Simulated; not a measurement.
AlP:

```xyz
2
Lattice="3.1191 0.0000 0.0000 0.0000 3.1191 0.0000 0.0000 0.0000 3.1191" Properties=species:S:1:pos:R:3 pbc="T T T"
Al    0.0000    0.0000    0.0000
P     1.5596    1.5596    1.5596
```

The cell was built by a generator and needn't be a form met in nature.

* Program: an electronic-structure code
* Task: relaxation of cell and atoms
* Functional: PBE0
* Potentials or basis: built-in PAW
* Cutoff: 420 eV (not typed: the program's choice for these potentials)
* k mesh: 5 × 5 × 5
* Occupations: fermi-dirac, width 0.05 eV
* Spin: no spin polarisation

At the start: volume 15.17 Å³/atom.

Question: Where does the relaxation end?

Answer: It ends after 4 steps and the volume is 14.86 Å³/atom (-2.1 %); space group Pm-3m (No. 221, to 0.05 Å).

Step by step:
| step | energy change (eV) | largest force (eV/Å) | volume (Å³) |
| --- | --- | --- | --- |
| 1 | 0.0000 | 0.0000 | 30.35 |
| 2 | -0.0047 | 0.0000 | 29.65 |
| 3 | -0.0047 | 0.0000 | 29.72 |
| 4 | -0.0045 | 0.0000 | 29.72 |

Final structure:
```cif
data_structure
_symmetry_space_group_name_H-M 'P 1'
_symmetry_Int_Tables_number 1
_cell_length_a 3.0974
_cell_length_b 3.0974
_cell_length_c 3.0974
_cell_angle_alpha 90.000
_cell_angle_beta 90.000
_cell_angle_gamma 90.000
_cell_volume 29.72
loop_
_atom_site_label
_atom_site_type_symbol
_atom_site_fract_x
_atom_site_fract_y
_atom_site_fract_z
_atom_site_occupancy
Al1 Al 0.00000 0.00000 0.00000 1
P1 P 0.50000 0.50000 0.50000 1
```

Caveat: the k mesh is coarse (spacing up to 0.40 Å⁻¹), so the values aren't converged, least of all with exact exchange; the plane-wave basis is chosen anew once the cell has moved, so the energies of steps on either side of that aren't comparable; the PAW data sets come from PBE, with cores solved anew for the run's functional, which leaves a small shift of forces and pressure.

Timing: the PBE0 cell relaxation behind this (2 atoms in its input) needed 43 s on one NVIDIA H100 GPU, with 2 threads of AMD EPYC 7R13 (Zen 3). The host was shared, and the program was a development build.
